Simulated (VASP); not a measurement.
# Settings for Ta: band structure

Ta, Im-3m (no. 229), 1 atom in the cell. RPBE; PAW potentials Ta_pv (PBE set). VASP 6.6.1.

Wanted: band energies at the path's corners within 0.02 eV.

What the run is for: bands; Route: KPOINTS_OPT.

Caution: the series after EDIFF ran at its loose choice, so their scatter is partly unfinished convergence.

Band energies at the path's corners: the two highest filled and two next bands alone, counted from the Fermi level of the mesh, whose own shifts they hold.

POSCAR:
```
Ta
1.0
   -1.6512800000      1.6512800000      1.6512800000
    1.6512800000     -1.6512800000      1.6512800000
    1.6512800000      1.6512800000     -1.6512800000
Ta
1
Direct
    0.0000000000      0.0000000000      0.0000000000
```

The series start from Plane-wave cutoff (eV): 260; Smearing width (eV): 0.1; k-point mesh: 13 × 13 × 13; Electronic threshold (eV): 1e-6; Precision mode (PREC): Accurate; Bands in all (NBANDS): 20; Aspherical gradient terms in the spheres (LASPH): yes; Highest l that the mixer handles (LMAXMIX): 4. Each series keeps the choices made before it, and each single choice may use up half of a tolerance.

## Plane-wave cutoff (eV)

| Plane-wave cutoff (eV) | Band energies at the path's corners, largest deviation (eV) |
|---|---|
| 180 | 0.095 |
| 220 | 0.011 |
| 260 | 0.002 |
| 290 | 0.003 |
| 360 | 0.001 |
| 450 | 0.000 |
| 500 (reference) | 0.000 |

Chosen: 260, the loosest value from which every tighter one stays within half of the tolerance.

## Smearing width (eV)

| Smearing width (eV) | Band energies at the path's corners, largest deviation (eV) |
|---|---|
| 0.4 | 0.035 |
| 0.3 | 0.021 |
| 0.2 | 0.010 |
| 0.15 | 0.006 |
| 0.1 | 0.004 |
| 0.05 (reference) | 0.000 |

Chosen: 0.2.

These runs use the 13 × 13 × 13 mesh, and narrower widths need denser meshes.

## k-point mesh

| k-point mesh | Band energies at the path's corners, largest deviation (eV) | Time (s) |
|---|---|---|
| 5 × 5 × 5 | 0.168 | 3.1 |
| 6 × 6 × 6 | 0.048 | 3.6 |
| 8 × 8 × 8 | 0.019 | 4.2 |
| 10 × 10 × 10 | 0.028 | 5.1 |
| 13 × 13 × 13 | 0.036 | 7.1 |
| 15 × 15 × 15 | 0.007 | 8.6 |
| 18 × 18 × 18 (reference) | 0.000 | 12 |

Chosen: 15 × 15 × 15.

## Electronic threshold (eV)

| Electronic threshold (eV) | Band energies at the path's corners, largest deviation (eV) | Time (s) |
|---|---|---|
| 0.001 | 0.001 | 6.7 |
| 0.0001 | 0.001 | 6.7 |
| 1e-5 | 0.000 | 7.4 |
| 1e-6 | 0.000 | 8.6 |
| 1e-7 (reference) | 0.000 | 8.1 |

Chosen: 0.001.

## Precision mode (PREC)

| Precision mode (PREC) | Band energies at the path's corners, largest deviation (eV) | Time (s) |
|---|---|---|
| SingleN | 0.001 | 4.0 |
| Normal | 0.000 | 4.0 |
| Accurate (reference) | 0.000 | 6.7 |

Chosen: SingleN.

## Bands in all (NBANDS)

| Bands in all (NBANDS) | Band energies at the path's corners, largest deviation (eV) | Time (s) |
|---|---|---|
| 11 | 0.006 | 2.5 |
| 12 | 0.000 | 2.7 |
| 13 | 0.001 | 2.8 |
| 15 | 0.001 | 3.2 |
| 20 | 0.000 | 4.0 |
| 30 (reference) | 0.000 | 6.1 |

Chosen: 11.

## Aspherical gradient terms in the spheres (LASPH)

| Aspherical gradient terms in the spheres (LASPH) | Band energies at the path's corners, largest deviation (eV) | Time (s) |
|---|---|---|
| no | 0.006 | 2.3 |
| yes (reference) | 0.000 | 2.5 |

Chosen: no.

## Highest l that the mixer handles (LMAXMIX)

| Highest l that the mixer handles (LMAXMIX) | Band energies at the path's corners, largest deviation (eV) | Time (s) |
|---|---|---|
| 2 | 0.000 | 2.3 |
| 4 | 0.000 | 2.3 |
| 6 (reference) | 0.000 | 2.2 |

Chosen: 2.

## All choices together

| Input | Band energies at the path's corners, largest deviation (eV) |
|---|---|
| the program's defaults (naive) | 0.074 |
| chosen settings | 0.017 |
| reference settings throughout | 0.000 |

The chosen settings stay within the tolerance of the reference run, but the reference itself isn't shown to be converged in: k-point mesh.

The joint check then changed Smearing width (eV) from 0.2 to 0.15; k-point mesh from 15 × 15 × 15 to 18 × 18 × 18, and the input below holds these values.

## The input

INCAR:
```
GGA = RP
ISMEAR = 1
SIGMA = 0.15
LWAVE = F
LCHARG = F
NBANDS = 11
PREC = SingleN
LASPH = F
LREAL = F
ALGO = Normal
EDIFF = 0.001
NELM = 120
GGA_COMPAT = F
ENCUT = 260
LMAXMIX = 2
```

KPOINTS:
```
Automatic mesh
0
Gamma
  18 18 18
  0 0 0
```

KPOINTS_OPT:
```
path GHNGPH,PN
12
line-mode
reciprocal
 0.0000000000  0.0000000000  0.0000000000  G
 0.5000000000 -0.5000000000  0.5000000000  H

 0.5000000000 -0.5000000000  0.5000000000  H
 0.0000000000  0.0000000000  0.5000000000  N

 0.0000000000  0.0000000000  0.5000000000  N
 0.0000000000  0.0000000000  0.0000000000  G

 0.0000000000  0.0000000000  0.0000000000  G
 0.2500000000  0.2500000000  0.2500000000  P

 0.2500000000  0.2500000000  0.2500000000  P
 0.5000000000 -0.5000000000  0.5000000000  H

 0.2500000000  0.2500000000  0.2500000000  P
 0.0000000000  0.0000000000  0.5000000000  N
```

Commands:
```
cat potpaw_PBE.64/Ta_pv/POTCAR > POTCAR
mpirun -np 1 vasp_std > vasp.out
```

Limits: Spin-orbit coupling is off, though it shifts bands of the heavy elements by a tenth of an eV or more.

The chosen input took VASP 6.6.1 3.2 s on 1 core (AMD EPYC 9R45 (Zen 5)), a shared host.

## An input that fails: smearing far too wide

It runs to its end, but against the unchanged starting input it is off by 0.490 eV in the band energies at the path's corners.

Changes against the starting input:
```
- ISMEAR = 1
- SIGMA = 0.1
- NELM = 120
+ ISMEAR = 0
+ SIGMA = 2.0
+ NELM = 67
```
